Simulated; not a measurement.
ZrSe2 in the CdI2-type structure, relaxed with r2SCAN+rVV10 in a plane-wave code. The symmetry is P-3m1 (No. 164, trigonal); conventional cell a = 3.788 Å, c = 6.180 Å, 25.60 Å³ an atom. Around Zr lie 6 Se at 2.69 Å; around Se lie 3 Zr at 2.69 Å.

The axes x, y and z are those of this cell:
```
Zr Se
1.0
     3.78811    0.00000    0.00000
    -1.89406    3.28060    0.00000
     0.00000    0.00000    6.18006
Zr Se
1 2
Direct
  0.00000 0.00000 0.00000
  0.33333 0.66667 0.25381
  0.66667 0.33333 0.74619
```

Unstrained: The PBE gap is indirect, 0.306 eV (k = (-0.047, 0.021, 0) to L), below the direct gap of 1.052 eV at Γ. With r2SCAN the valence top lies at k = (-0.047, 0.021, 0) and the conduction bottom at L, 0.608 eV higher; the smallest vertical gap, at Γ, is 1.348 eV. With HSE06 the valence top lies at k = (-0.047, 0.021, 0) and the conduction bottom at L, 0.953 eV higher; the smallest vertical gap, at Γ, is 1.793 eV. Meshes: PBE 12×12×4, r2SCAN 12×12×4, HSE06 6×6×4. Strains are changes of length per length. After each strain the atoms were relaxed again with r2SCAN+rVV10 within the symmetry that the strain leaves, so tilts or polar shifts that break it weren't tested; points keep the names that they have in the unstrained zone. Calculated for a static, non-magnetic cell.

Q: Apply isotropic -2.0 % on every length. How far does the gap move, against the unstrained cell?

A: PBE: the gap goes from 0.306 to 0.042 eV (-0.264 eV); the edges go from (-0.047, 0.021, 0) → L to Γ → L; so small a gap is at the limit of these settings. r2SCAN: the gap goes from 0.608 to 0.338 eV (-0.270 eV); the edges go from (-0.047, 0.021, 0) → L to Γ → L. HSE06: the gap goes from 0.953 to 0.644 eV (-0.309 eV); the edges go from (-0.047, 0.021, 0) → L to Γ → L.

Q: Estimate what uniaxial -5.0 % along x, other directions held does to the gap.

A: PBE: gap 0.31 before, none (overlap 0.30) after (eV); it has closed. r2SCAN: gap 0.61 before, none (overlap 0.02) after (eV); it has closed. HSE06: the gap goes from 0.953 to 0.260 eV (-0.693 eV); the L points, equivalent before, split by 190 meV, and the conduction bottom lies at those like (0, 1/2, 1/2); the edges go from (-0.047, 0.021, 0) → L to Γ → L.

Q: Estimate what uniaxial -1.5 % along z, other directions held does to the gap.

A: PBE: the gap goes from 0.306 to 0.211 eV (-0.095 eV); the edges go from (-0.047, 0.021, 0) → L to Γ → L. r2SCAN: the gap goes from 0.608 to 0.511 eV (-0.097 eV); the edges go from (-0.047, 0.021, 0) → L to Γ → L. HSE06: the gap goes from 0.953 to 0.846 eV (-0.107 eV); the edges go from (-0.047, 0.021, 0) → L to Γ → L.

Q: For epitaxial +1.5 % in the xy plane, how far does the free direction move, and what happens to the gap?

A: The normal strain at zero normal stress is -0.75 %, 0.50 of the in-plane strain with the sign turned. PBE: the gap goes from 0.306 to 0.347 eV (+0.041 eV); the edges go from (-0.047, 0.021, 0) → L to Γ → L. r2SCAN: the gap goes from 0.608 to 0.647 eV (+0.039 eV); the edges go from (-0.047, 0.021, 0) → L to Γ → L. HSE06: the gap goes from 0.953 to 1.004 eV (+0.051 eV); the edges go from (-0.047, 0.021, 0) → L to Γ → L.

Q: Apply epitaxial +5.0 % in the xy plane, free normal strain -2.50 %. How far does the gap move, against the unstrained cell?

A: PBE: the gap goes from 0.306 to 0.447 eV (+0.141 eV); the edges go from (-0.047, 0.021, 0) → L to Γ → L. r2SCAN: the gap goes from 0.608 to 0.741 eV (+0.133 eV); the edges go from (-0.047, 0.021, 0) → L to Γ → L. HSE06: the gap goes from 0.953 to 1.127 eV (+0.174 eV); the edges go from (-0.047, 0.021, 0) → L to Γ → L.

Spin-orbit coupling is left out.

Overlapping bands make a metal at that level, for which these meshes are coarse; small forces, stresses and energy differences are uncertain. A small overlap in a semilocal functional can be an artefact that a hybrid or GW lifts.

Where an edge lies off the special points, it is a point of the mesh or the k point where a search put PBE's edge or least direct gap, reused for the other functionals, whose own edges may lie a little apart.

Coordinates of k points refer to the reciprocal vectors of the primitive cell of the runs.

The meshes of the hybrids are coarse, so their gaps aren't converged to the digits shown.

Wall times with 3 atoms in the input: PBE single point (6 runs), 6.2 to 11 s each; r2SCAN single point (6 runs), 11 to 25 s each; HSE06 single point (6 runs), 4 to 5.9 min each. They ran on 4 threads of Intel Xeon at 2.5 GHz (Skylake/Cascade Lake). Launch command: `dft run input.yaml --threads 4 --pin off --max-ram 4608MiB --backend cpu --events-out ev --progress --plain --runs-dir out`. Each time covers all that its run computed. The hosts were shared with other jobs. The program was a development build.
